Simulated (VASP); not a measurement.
# Cr: relaxation of the atoms

Cr, slab, 12 atoms in the cell. PBE, relaxation of the atoms; PAW potentials Cr_pv (PBE set).

Relaxation method: quasi-Newton, POTIM 0.5.

## Input

INCAR:
```
ALGO = Normal
EDIFF = 1E-6
EDIFFG = -0.02
ENCUT = 300
IBRION = 1
ISIF = 2
ISMEAR = 1
ISPIN = 2
KPAR = 8
LASPH = True
LCHARG = False
LMAXMIX = 4
LREAL = False
LWAVE = False
MAGMOM = 3 3 3 3 3 3 3 3 3 3 3 3
NELM = 100
NSW = 150
POTIM = 0.5
PREC = Normal
SIGMA = 0.1
```

KPOINTS:
```
k-points
0
Gamma
  8 5 1
```

POSCAR:
```
Cr
1.0
    2.9688993551      0.0000000000      0.0000000000
    0.0000000000      4.1986577333      0.0000000000
    0.0000000000      0.0000000000     25.4966443333
Cr
12
Selective dynamics
Direct
    0.0000000000      0.5000000000      0.2941560000  F F F
    0.5000000000      0.0000000000      0.2941560000  F F F
    0.0000000000      0.0000000000      0.3764940000  F F F
    0.5000000000      0.5000000000      0.3764940000  F F F
    0.0000000000      0.5000000000      0.4588310000  F F F
    0.5000000000      0.0000000000      0.4588310000  F F F
   -0.0182470000     -0.0042440000      0.5411910000  T T T
    0.4935690000      0.5213530000      0.5439040000  T T T
   -0.0632680000      0.4688290000      0.6230310000  T T T
    0.4901480000      0.0035250000      0.6240970000  T T T
    0.0494220000     -0.0183490000      0.7048180000  T T T
    0.5476700000      0.5106710000      0.7076450000  T T T
```

Commands:
```
cat potpaw_PBE.64/Cr_pv/POTCAR > POTCAR
mpirun -np 8 vasp_std > vasp.out
```

## Result

- Two shortest distances of each atom (Å): 2.343, 2.343, 2.343, 2.343, 2.355, 2.355, 2.355, 2.355, 2.441, 2.441, 2.441, 2.441, 2.443, 2.443, 2.444, 2.444, 2.571, 2.571, 2.571, 2.571, 2.571, 2.571, 2.571, 2.571
- Ionic steps: 22
- Electronic steps: 895
- Largest force left (eV/Å): 0.0190

VASP 6.6.1 took 2255 s on 8 cores (Intel Xeon 6975P-C (Granite Rapids)), a shared host.
